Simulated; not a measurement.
# Sn4As3: a short molecular-dynamics run, part 2 of 2

A trajectory of Sn4As3, a defect cell with 7 atoms that was not relaxed first: 30 steps of 1 fs at constant energy, with velocities drawn for 1200 K.

DFT PBE, plane waves, PAW, scalar-relativistic, no spin polarisation.

## (4) What the atoms did

The trajectory, every 3 steps (energies from step 0); msd is the mean square displacement from the start, the centre of mass held:

| time (fs) | T (K) | potential energy change (meV/atom) | total energy change (meV/atom) | msd Sn (Å²) | msd As (Å²) |
| --- | --- | --- | --- | --- | --- |
| 0.0 | 1200 | 0.0 | 0.00 | 0.000 | 0.000 |
| 3.0 | 1293 | -10.3 | 0.00 | 0.000 | 0.000 |
| 6.0 | 1401 | -22.3 | -0.01 | 0.001 | 0.001 |
| 9.0 | 1521 | -35.6 | -0.01 | 0.002 | 0.002 |
| 12.0 | 1647 | -49.6 | -0.01 | 0.005 | 0.004 |
| 15.0 | 1778 | -64.0 | -0.01 | 0.008 | 0.006 |
| 18.0 | 1909 | -78.5 | -0.01 | 0.011 | 0.008 |
| 21.0 | 2039 | -92.9 | -0.02 | 0.016 | 0.011 |
| 24.0 | 2166 | -107.0 | -0.02 | 0.022 | 0.015 |
| 27.0 | 2289 | -120.7 | -0.02 | 0.029 | 0.019 |
| 30.0 | 2406 | -133.7 | -0.02 | 0.037 | 0.023 |

time (fs), T (K) and a bar:
```
      0.0       1200 
      1.0       1229 #
      3.0       1293 ##
      4.0       1328 ###
      5.0       1364 ####
      7.0       1440 ######
      8.0       1480 #######
      9.0       1521 ########
     10.0       1562 #########
     12.0       1647 ###########
     13.0       1690 ############
     14.0       1734 #############
     16.0       1821 ###############
     17.0       1865 #################
     18.0       1909 ##################
     20.0       1996 ####################
     21.0       2039 #####################
     22.0       2081 ######################
     23.0       2124 #######################
     25.0       2207 #########################
     26.0       2249 ##########################
     27.0       2289 ###########################
     29.0       2368 #############################
     30.0       2406 ##############################
```

## (5) Positions and forces

Extended XYZ, with forces in eV/Å:

```xyz
7
Lattice="0.722 -4.081 0.015 -0.017 2.109 -3.557 12.301 -0.111 -0.007" Properties=species:S:1:pos:R:3:forces:R:3 pbc="T T T" time_fs=4.0 T=1328 dE=-0.0991
As    0.831   -1.984   -3.461    0.279    0.076    0.168
As    5.791   -1.195   -3.189   -0.805   -0.468   -0.056
Sn    7.661   -0.750   -0.469   -2.448   -1.599    0.361
Sn   10.788   -0.650   -2.163    2.771    2.085   -1.026
Sn    2.284   -1.972   -0.950   -0.904    0.306    0.018
As    3.634    0.570   -1.863    1.572    0.212   -0.033
Sn    9.521   -2.741   -1.488   -0.464   -0.611    0.568
7
Lattice="0.722 -4.081 0.015 -0.017 2.109 -3.557 12.301 -0.111 -0.007" Properties=species:S:1:pos:R:3:forces:R:3 pbc="T T T" time_fs=8.0 T=1480 dE=-0.2172
As    0.823   -1.974   -3.453    0.248    0.028    0.194
As    5.783   -1.178   -3.198   -0.753   -0.494   -0.078
Sn    7.644   -0.756   -0.452   -2.341   -1.501    0.211
Sn   10.809   -0.638   -2.166    2.571    1.794   -0.950
Sn    2.286   -1.996   -0.949   -0.904    0.442    0.028
As    3.628    0.591   -1.875    1.599    0.157   -0.030
Sn    9.528   -2.753   -1.496   -0.421   -0.426    0.625
7
Lattice="0.722 -4.081 0.015 -0.017 2.109 -3.557 12.301 -0.111 -0.007" Properties=species:S:1:pos:R:3:forces:R:3 pbc="T T T" time_fs=11.0 T=1605 dE=-0.3139
As    0.818   -1.966   -3.447    0.225   -0.012    0.220
As    5.776   -1.167   -3.204   -0.711   -0.511   -0.091
Sn    7.629   -0.762   -0.438   -2.252   -1.418    0.099
Sn   10.827   -0.628   -2.169    2.404    1.562   -0.892
Sn    2.287   -2.013   -0.948   -0.898    0.541    0.035
As    3.626    0.607   -1.884    1.617    0.121   -0.034
Sn    9.533   -2.763   -1.502   -0.384   -0.282    0.664
7
Lattice="0.722 -4.081 0.015 -0.017 2.109 -3.557 12.301 -0.111 -0.007" Properties=species:S:1:pos:R:3:forces:R:3 pbc="T T T" time_fs=15.0 T=1778 dE=-0.4480
As    0.811   -1.955   -3.438    0.196   -0.072    0.261
As    5.765   -1.152   -3.213   -0.653   -0.530   -0.104
Sn    7.607   -0.772   -0.420   -2.126   -1.298   -0.045
Sn   10.854   -0.612   -2.173    2.164    1.252   -0.817
Sn    2.288   -2.035   -0.947   -0.878    0.663    0.040
As    3.627    0.628   -1.895    1.632    0.080   -0.044
Sn    9.540   -2.776   -1.508   -0.336   -0.094    0.709
7
Lattice="0.722 -4.081 0.015 -0.017 2.109 -3.557 12.301 -0.111 -0.007" Properties=species:S:1:pos:R:3:forces:R:3 pbc="T T T" time_fs=19.0 T=1952 dE=-0.5835
As    0.804   -1.944   -3.429    0.170   -0.139    0.310
As    5.753   -1.139   -3.222   -0.592   -0.543   -0.112
Sn    7.582   -0.783   -0.403   -1.995   -1.173   -0.181
Sn   10.883   -0.595   -2.179    1.918    0.959   -0.749
Sn    2.287   -2.057   -0.946   -0.839    0.772    0.040
As    3.630    0.649   -1.907    1.632    0.049   -0.058
Sn    9.546   -2.789   -1.514   -0.293    0.076    0.749
7
Lattice="0.722 -4.081 0.015 -0.017 2.109 -3.557 12.301 -0.111 -0.007" Properties=species:S:1:pos:R:3:forces:R:3 pbc="T T T" time_fs=22.0 T=2081 dE=-0.6837
As    0.800   -1.937   -3.421    0.155   -0.195    0.348
As    5.743   -1.129   -3.229   -0.546   -0.549   -0.114
Sn    7.562   -0.793   -0.389   -1.896   -1.080   -0.273
Sn   10.907   -0.581   -2.184    1.733    0.762   -0.704
Sn    2.285   -2.072   -0.946   -0.797    0.845    0.036
As    3.635    0.666   -1.916    1.618    0.031   -0.068
Sn    9.550   -2.798   -1.518   -0.267    0.186    0.775
7
Lattice="0.722 -4.081 0.015 -0.017 2.109 -3.557 12.301 -0.111 -0.007" Properties=species:S:1:pos:R:3:forces:R:3 pbc="T T T" time_fs=26.0 T=2249 dE=-0.8133
As    0.794   -1.927   -3.411    0.142   -0.279    0.395
As    5.729   -1.118   -3.238   -0.484   -0.554   -0.111
Sn    7.532   -0.806   -0.372   -1.761   -0.956   -0.382
Sn   10.940   -0.562   -2.191    1.487    0.537   -0.649
Sn    2.282   -2.092   -0.945   -0.718    0.931    0.026
As    3.645    0.687   -1.928    1.574    0.014   -0.081
Sn    9.556   -2.811   -1.522   -0.240    0.306    0.803
7
Lattice="0.722 -4.081 0.015 -0.017 2.109 -3.557 12.301 -0.111 -0.007" Properties=species:S:1:pos:R:3:forces:R:3 pbc="T T T" time_fs=30.0 T=2406 dE=-0.9356
As    0.788   -1.917   -3.400    0.138   -0.371    0.428
As    5.714   -1.107   -3.248   -0.420   -0.559   -0.095
Sn    7.500   -0.821   -0.355   -1.615   -0.825   -0.472
Sn   10.976   -0.543   -2.200    1.236    0.356   -0.596
Sn    2.279   -2.110   -0.944   -0.614    1.002    0.013
As    3.657    0.709   -1.940    1.495    0.003   -0.094
Sn    9.561   -2.824   -1.524   -0.219    0.394    0.817
```

## (6) What came out

The summary covers parts 1 to 2.

| quantity | value |
| --- | --- |
| length | 30 steps of 1 fs |
| temperature, first and last step | 1200 and 2406 K |
| temperature, second half | mean 2099 K, from 1778 to 2406 K |
| potential energy, second half | -100 meV/atom from the start |
| largest change of the total energy | 0.02 meV/atom |
| mean square displacement, second half | Sn 0.020, As 0.013 Å² |

What this shows: The temperature starts at 1200 K and averages 2099 K in the second half, where it still rises, from 1778 to 2406 K; the start was no minimum (force components up to 2.9 eV/Å), and the potential energy that it sheds (100 meV/atom) turns into motion. The total energy strays from its start by at most 0.02 meV/atom, under 0.1 % of the mean kinetic energy, which is good for a step of 1 fs. The farthest move is 0.24 Å, against a mean nearest distance of 2.7 Å at the start: no atom has changed site so far. Settings off the usual here: scf.eigensolver.kind, scf.initial_density.chi_scale. Averages from a run of 30 fs with 7 atoms are rough. The k-mesh is coarse for this cell.

The run behind this (7 atoms in its input) took 4.2 min (wall time) on 2 threads (processor not recorded). Launch command: `dft run input.yaml --threads 2 --pin off --max-ram 2560MiB --backend cpu --events-out ev --progress --plain --runs-dir out`. The program was a development build.
